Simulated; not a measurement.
**CsH (zincblende): gap against strain (isotropic on every length)**

CsH in the zincblende structure, relaxed with r2SCAN in a PAW code, then strained (isotropic on every length; changes of length per length, axes as in the cell below) with the atoms relaxed again within the symmetry that is left. The symmetry is F-43m (No. 216, cubic); conventional cell a = 6.990 Å, 42.70 Å³ an atom. Around Cs lie 4 H at 3.03 Å; around H lie 4 Cs at 3.03 Å. All values are calculated for a non-magnetic cell, which may be hypothetical.

```
Cs H
1.0
     0.00000    3.49517    3.49517
     3.49517    0.00000    3.49517
     3.49517    3.49517    0.00000
Cs H
1 1
Direct
  0.00000 0.00000 0.00000
  0.25000 0.25000 0.25000
```

Gaps are the least over each mesh (PBE 6×6×6, r2SCAN 6×6×6, HSE06 4×4×4 when unstrained) and the special points, which keep their unstrained names; stress is the change from the unstrained cell, compression positive.

```
strain (%)  gap, PBE (eV)  gap, r2SCAN (eV)  gap, HSE06 (eV)  edges, HSE06  mean stress, r2SCAN (GPa)  energy rise, r2SCAN (meV/atom)
     -4.87          2.742             2.990            3.675         W → X                      +1.26                            21.4
     -2.28          2.821             3.082            3.743         W → X                      +0.51                             4.5
      -2.0          2.828             3.091            3.748         W → X                      +0.44                             3.5
       0.0          2.871             3.144            3.781         W → X                       0.00                             0.0
     +3.31          2.915             3.207            3.808         W → X                      -0.54                             7.5
```

Between zero and the nearest strains the slope of the HSE06 gap against strain is +0.016 eV per percent for negative and +0.008 for positive strain.

Spin-orbit coupling is left out.

The meshes of the hybrids are coarse, so their gaps aren't converged to the digits shown.

Wall time of the runs with 2 atoms in the input: PBE single point (5 runs), 0.74 to 1.4 s each; r2SCAN single point (5 runs), 1.7 to 3.3 s each; HSE06 single point (5 runs), 13 to 31 s each. They ran on 2 to 4 threads of Intel Xeon Platinum 8375C (Ice Lake), where recorded. Launch command of the longest: `dft run input.yaml --threads 2 --pin off --max-ram 2211MiB --backend cpu --events-out ev --progress --plain --runs-dir out`. Each time covers all that its run computed. Some hosts were shared, and the program was a development build.
